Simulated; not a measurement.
BRu: from a trial structure to a relaxed crystal

Theory: DFT PBE, scalar-relativistic, plane waves, PAW. Cutoff 420 eV, Γ-centred k mesh, Gaussian smearing, no spin polarisation in the final step.

BRu was placed on the CuAu (L1_0) structure type (P4/mmm, No. 123), with B in place of Cu, Ru in place of Au, at a guessed volume.

```
B Ru
1.0
     2.49464    0.00000    0.00000
     0.00000    2.49464    0.00000
     0.00000    0.00000    3.26976
B Ru
1 1
Cartesian
  1.2473 1.2473 1.6349
  0.0000 0.0000 0.0000
```

Cell and atoms relax at zero pressure; the relaxation can't lower the symmetry of the start.

Formation energies are uncorrected and refer to the elements' standard structures at the same level.

Problem. Which crystal results?

Solution. It ends in Pm-3m (No. 221). The result has the caesium chloride structure. Conventional cell: a = 2.694 Å. B has 8 Ru at 2.33 Å and 6 B at 2.69 Å; Ru has 8 B at 2.33 Å and 6 Ru at 2.69 Å.

```xyz
2
Lattice="2.6939 0.0000 0.0000 0.0000 2.6939 0.0000 0.0000 0.0000 2.6939" Properties=species:S:1:pos:R:3 pbc="T T T"
B     1.3469    1.3469    1.3469
Ru    0.0000    0.0000    0.0000
```

Problem. What are its volume, energy, density and gap?

Solution. The volume per atom is 9.77 Å³. The density is 9.50 g/cm³ and the energy over the elements is 0.07 eV/atom. The gap on the 22×22×18 mesh is 0 eV (a metal).

The final run used a 22×22×18 mesh on its 2-atom cell and 0.10 eV smearing. The k mesh leaves about 4 meV/atom of noise in metals. Symmetry constrained the relaxation, so the result can be a saddle point. The steps took roughly 2.5 core-minutes in all.

Hardware used for the timed run behind this: one thread of Arm Neoverse V1. The host was shared, and the program was a development build.
